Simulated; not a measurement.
**Calculated field gradients at the nuclei for WO2 at a changed volume**

The cell is a measured structure from the Crystallography Open Database (COD), relaxed with PBE at fixed cell and then changed (volume scaled by 1.06, ions relaxed).

Space group P2_1/c (No. 14); a = 5.6726, b = 4.9947, c = 5.7755 Å, β = 120.44°.

```
site  Wyckoff  site symmetry       x       y       z
   W       4e              1  0.7715  0.0062  0.7849
  O5       4e              1  0.8895  0.7784  0.1207
  O9       4e              1  0.6084  0.3000  0.9088
```

One atom of each set is listed.

The numbers come from a DFT calculation (PBE, plane waves and PAW, scalar-relativistic, collinear spin, 420 eV cutoff, Γ-centred 8×8×8 k-points, Fermi–Dirac smearing 0.05 eV). Start moments as typed (μB): 2 on each W, none on the rest.

V_zz is the principal component of the electric field gradient with the largest magnitude, η = (V_xx − V_yy)/V_zz and C_Q = eQV_zz/h.

17O: I = 5/2, Q = -25.58 mb. Quadrupole moments are those of Pyykkö's year-2017 table.

Q: Which values are expected at the nuclei?

A: 

```tsv
site	atoms	first shell	V_xx, V_yy, V_zz (10²¹ V/m²)	η	C_Q (MHz)
W	4	6 O at 2.00–2.12 Å	5.23, 5.89, -11.12	0.06	–
O5	4	3 W at 2.00–2.05 Å; also 1 W at 3.26 Å	-0.75, -3.14, 3.89	0.62	-2.40
O9	4	3 W at 2.05–2.12 Å	0.46, 2.95, -3.41	0.73	2.11
```

At O9 V_zz stands upright on the plane through its three neighbours (within 1°).

W has no stable isotope with a ground-state quadrupole moment in the table, so no C_Q is given.

With no gap above 0.1 eV, as in a metal, the gradients converge slowly in k; expect changes of a tenth or more on a denser mesh. Without spin–orbit coupling the gradients at and beside W can be off by some per cent, at some sites by more. At this changed cell the PBE pressure is -9 GPa. The start moments die out, and the run ends without spin.

Run time: the run behind this (12 atoms in its input) took 3.9 min of wall time on 4 threads of Intel Xeon Platinum 8259CL (Skylake/Cascade Lake), with a peak memory of 2.8 GiB. Command: `dft run input.yaml --threads 4 --pin off --max-ram 8192MiB --backend cpu --events-out ev --progress --plain --runs-dir out`. The host was shared with other jobs. The program was a development build.
